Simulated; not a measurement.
The system is ZrAs.

```
Zr As
1.0
     2.94855    0.00000    0.00000
    -1.47428    2.55352    0.00000
     0.00000    0.00000    5.81008
Zr As
1 1
Direct
  0.00000 0.00000 0.38863
  0.00000 0.00000 0.98608
```

The cell was built by a generator and needn't be a form met in nature.

- Program: an electronic-structure code
- Task: relaxation of cell and atoms
- Functional: HSE03
- Potentials or basis: built-in PAW
- Cutoff: 420 eV (not typed: the program's choice for these potentials)
- k mesh: 5 × 5 × 3
- Occupations: fermi-dirac, width 0.05 eV
- Spin: no spin polarisation

At the start: volume 21.87 Å³/atom.

Q: How do energy, volume and symmetry change on relaxing?

A: It ends after 9 steps and the volume is 23.09 Å³/atom (+5.6 %); space group P6/mmm (No. 191, to 0.05 Å).

Step by step:
| step | energy change (eV) | largest force (eV/Å) | volume (Å³) |
| --- | --- | --- | --- |
| 1 | 0.0000 | 3.9156 | 43.75 |
| 2 | -0.9457 | 1.1045 | 47.23 |
| 3 | -1.2290 | 0.4645 | 45.83 |
| 4 | -1.2840 | 0.0042 | 46.02 |
| 5 | -1.2845 | 0.0004 | 46.31 |
| 6 | -1.2848 | 0.0071 | 46.19 |
| 7 | -1.2859 | 0.0071 | 46.19 |
| 8 | -1.2859 | 0.0006 | 46.19 |
| 9 | -1.2859 | 0.0005 | 46.19 |

Final structure:
```yaml
crystal:
  lattice:
    - [3.17978, 0.00000, 0.00000]
    - [-1.58989, 2.75377, 0.00000]
    - [0.00000, 0.00000, 5.27479]
  atoms:
    - { symbol: Zr, position: [0.00000, 0.00000, 0.43735] }
    - { symbol: As, position: [0.00000, 0.00000, 0.93736] }
```

Caveat: the k mesh is coarse (spacing up to 0.49 Å⁻¹), so the values aren't converged, least of all with exact exchange; the plane-wave basis is chosen anew once the cell has moved, so the energies of steps on either side of that aren't comparable; the PAW data sets come from PBE, with cores solved anew for the run's functional, which leaves a small shift of forces and pressure.

Timing: the HSE03 cell relaxation behind this (2 atoms in its input) took 98 s of wall time on one NVIDIA H100 GPU, with 2 threads of AMD EPYC 7R13 (Zen 3). The host was shared, and the program was a development build.
